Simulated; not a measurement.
Method: DFT PBE, scalar-relativistic, plane waves, PAW. Settings: cutoff 420 eV, Γ-centred meshes spaced at most about 0.3 Å⁻¹ (2π included), Gaussian smearing. No spin polarisation.

All energies are static (0 K, no zero-point motion).

Compare these two cells of ScAl2N3, each relaxed at this level.

A.

```cif
data_structure
_symmetry_space_group_name_H-M 'Cmc2_1'
_symmetry_Int_Tables_number 36
_cell_length_a 9.8772
_cell_length_b 5.6807
_cell_length_c 5.0210
_cell_angle_alpha 90.000
_cell_angle_beta 90.000
_cell_angle_gamma 90.000
_cell_volume 281.72
loop_
_atom_site_label
_atom_site_type_symbol
_atom_site_symmetry_multiplicity
_atom_site_Wyckoff_symbol
_atom_site_fract_x
_atom_site_fract_y
_atom_site_fract_z
_atom_site_occupancy
Sc1 Sc 4 a 0.00000 0.67776 0.98090 1
Al1 Al 8 b 0.67120 0.66450 0.99733 1
N1 N 8 b 0.68092 0.65155 0.37596 1
N2 N 4 a 0.00000 0.69081 0.41250 1
```

B.

```cif
data_structure
_symmetry_space_group_name_H-M 'I4/mmm'
_symmetry_Int_Tables_number 139
_cell_length_a 3.0307
_cell_length_b 3.0307
_cell_length_c 12.5614
_cell_angle_alpha 90.000
_cell_angle_beta 90.000
_cell_angle_gamma 90.000
_cell_volume 115.38
loop_
_atom_site_label
_atom_site_type_symbol
_atom_site_symmetry_multiplicity
_atom_site_Wyckoff_symbol
_atom_site_fract_x
_atom_site_fract_y
_atom_site_fract_z
_atom_site_occupancy
Sc1 Sc 2 a 0.00000 0.00000 0.00000 1
Al1 Al 4 e 0.50000 0.50000 0.17015 1
N1 N 4 e 0.50000 0.50000 0.32643 1
N2 N 2 b 0.50000 0.50000 0.00000 1
```

Task: Which would you expect to be lower, and how large is the difference?

Result: A is lower, by 129 meV/atom. A has Sc and Al ordered on wurtzite sites, space group Cmc2_1 (No. 36), 11.7 Å³/atom and a gap of 2.98 eV on its mesh; B has Sc and Al ordered on rock salt sites, space group I4/mmm (No. 139), 9.6 Å³/atom and a gap of 0.73 eV. Counting N atoms around Al and Sc (those within 1.25 times the shortest such distance or 1.15 times the sum of covalent radii), A has Sc 4, Al 4 and B has Sc 6, Al 6. The lower one is the more open, so pressure narrows the difference. Both come from invented guesses.

Kohn–Sham gaps at this level usually fall short of measured ones. Cells relaxed within their symmetry can be saddle points.
